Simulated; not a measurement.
Theory: DFT PBE, scalar-relativistic, plane waves, PAW. Settings: cutoff 420 eV, Γ-centred meshes spaced at most about 0.3 Å⁻¹, and about 0.25 Å⁻¹ or finer for metals (2π included), Gaussian smearing. No spin polarisation.

These are static total energies at zero pressure.

Question: Order these relaxed structures of Te2As by energy, lowest first, with the energy over the lowest of them.
A.

Space group Fm-3m (No. 225). a = 7.099 Å, b = 7.099 Å, c = 7.099 Å, α = 90.00°, β = 90.00°, γ = 90.00°
```json
{"atom": "Te", "site": "8c", "symmetry": "-43m", "x": "0.2500", "y": "0.7500", "z": "0.7500"}
{"atom": "As", "site": "4a", "symmetry": "m-3m", "x": "0.0000", "y": "0.0000", "z": "0.0000"}
```

B.

Space group C2/m (No. 12). a = 11.563 Å, b = 4.179 Å, c = 9.313 Å, α = 90.00°, β = 125.75°, γ = 90.00°
| atom | site | symmetry | x | y | z |
| --- | --- | --- | --- | --- | --- |
| Te | 4i | m | 0.0743 | 0.5000 | 0.4231 |
| Te | 4i | m | 0.3106 | 0.0000 | 0.8702 |
| As | 4i | m | 0.0699 | 0.0000 | 0.8464 |

Answer: B (0 meV/atom), A (297 meV/atom). Forms: B C2/m; A anti-fluorite type, Fm-3m. Counting all near atoms (for each partner element, those within 1.25 times its shortest distance or 1.15 times the sum of covalent radii, where it is the nearest in units of that sum or under 1.3; the shortest distance is added where it is long for a bond; a slash parts the counts of unlike sites): B has Te 3/14, As 5; A has Te 10 from 3.1 Å, As 8 from 3.1 Å. B holds Te–Te pairs (shortest 2.81 Å); in A the shortest Te–Te distance is 3.55 Å. Both come from invented guesses. Even the lowest of the cells shown lies +0.05 eV/atom against the elements.

No dispersion correction is applied, so the spacing and binding between layers, chains or molecules are poorly described (C2/m), and this can change margins and order among such cells. These runs have no spin–orbit coupling, which can matter for Te. In Fm-3m an odd number of electrons in the primitive cell allows no gap without spin; a larger cell or a magnetic state could open one. Cells relaxed within their symmetry can be saddle points. Some candidate types were left out of the draw beforehand, so a known form may be missing.
